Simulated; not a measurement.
Level of theory: DFT PBE, scalar-relativistic, plane waves, PAW. All cells share a 420 eV cutoff and Γ-centred k meshes spaced at most about 0.3 Å⁻¹ (about 0.25 or finer for metals, 2π included). No spin polarisation.

These are static total energies at zero pressure.

Two relaxed structures of MgBe2SO2:

A.

```cif
data_structure
_symmetry_space_group_name_H-M 'P-4m2'
_symmetry_Int_Tables_number 115
_cell_length_a 3.3465
_cell_length_b 3.3465
_cell_length_c 9.7503
_cell_angle_alpha 90.000
_cell_angle_beta 90.000
_cell_angle_gamma 90.000
_cell_volume 109.20
loop_
_atom_site_label
_atom_site_type_symbol
_atom_site_symmetry_multiplicity
_atom_site_Wyckoff_symbol
_atom_site_fract_x
_atom_site_fract_y
_atom_site_fract_z
_atom_site_occupancy
Mg1 Mg 1 a 0.00000 0.00000 0.00000 1
Be1 Be 1 b 0.50000 0.50000 0.00000 1
Be2 Be 1 d 0.00000 0.00000 0.50000 1
S1 S 1 c 0.50000 0.50000 0.50000 1
O1 O 2 g 0.50000 0.00000 0.92769 1
```

B.

```cif
data_structure
_symmetry_space_group_name_H-M 'P4/mmm'
_symmetry_Int_Tables_number 123
_cell_length_a 4.3517
_cell_length_b 4.3517
_cell_length_c 4.1418
_cell_angle_alpha 90.000
_cell_angle_beta 90.000
_cell_angle_gamma 90.000
_cell_volume 78.43
loop_
_atom_site_label
_atom_site_type_symbol
_atom_site_symmetry_multiplicity
_atom_site_Wyckoff_symbol
_atom_site_fract_x
_atom_site_fract_y
_atom_site_fract_z
_atom_site_occupancy
Mg1 Mg 1 d 0.50000 0.50000 0.50000 1
Be1 Be 2 f 0.00000 0.50000 0.00000 1
S1 S 1 c 0.50000 0.50000 0.00000 1
O1 O 2 e 0.00000 0.50000 0.50000 1
```

Question: Which form is favoured at zero pressure, and by what margin per atom?

Answer: A is lower, by 0.68 eV/atom. A has space group P-4m2 (No. 115), 18.2 Å³/atom and a gap of 0.28 eV on its mesh; B has space group P4/mmm (No. 123), 13.1 Å³/atom and no gap. Counting O or S atoms around Be and Mg (for each partner element, those within 1.25 times its shortest distance or 1.15 times the sum of covalent radii, where it is the nearest in units of that sum or under 1.3; a plus sign parts groups by distance over the sum of covalent radii), A has Mg 4, Be 4 and B has Mg 2+4, Be 2+2. In A, Mg is surrounded by 4 O at 1.82 Å and 4 Be at 2.37 Å; Be on its first site is surrounded by 4 O at 1.82 Å and 4 Mg at 2.37 Å; S is surrounded by 4 Be at 2.37 Å; O has 2 Be at 1.82 Å and 2 Mg at 1.82 Å; 1 more site not described. In B, Mg has 2 S at 2.07 Å and 4 O at 2.18 Å; Be is surrounded by 2 O at 2.07 Å and 2 S at 2.18 Å; around S lie 2 Mg at 2.07 Å and 4 Be at 2.18 Å; O has 2 Be at 2.07 Å and 2 Mg at 2.18 Å. Both come from invented guesses. The lowest form computed isn't among them: it has space group P1 (No. 1), 13.2 Å³/atom and lies 0.73 eV/atom below the best shown.

Weakly bound directions are ill-defined at this level, which has no dispersion term (P-4m2), and this can change margins and order among such cells. Kohn–Sham gaps at this level usually fall short of measured ones. The zero gap of P4/mmm may come from the functional, which often closes small gaps. Cells relaxed within their symmetry can be saddle points. Some structure types and database cells were kept out of the candidates from the start, so a known form may be missing.
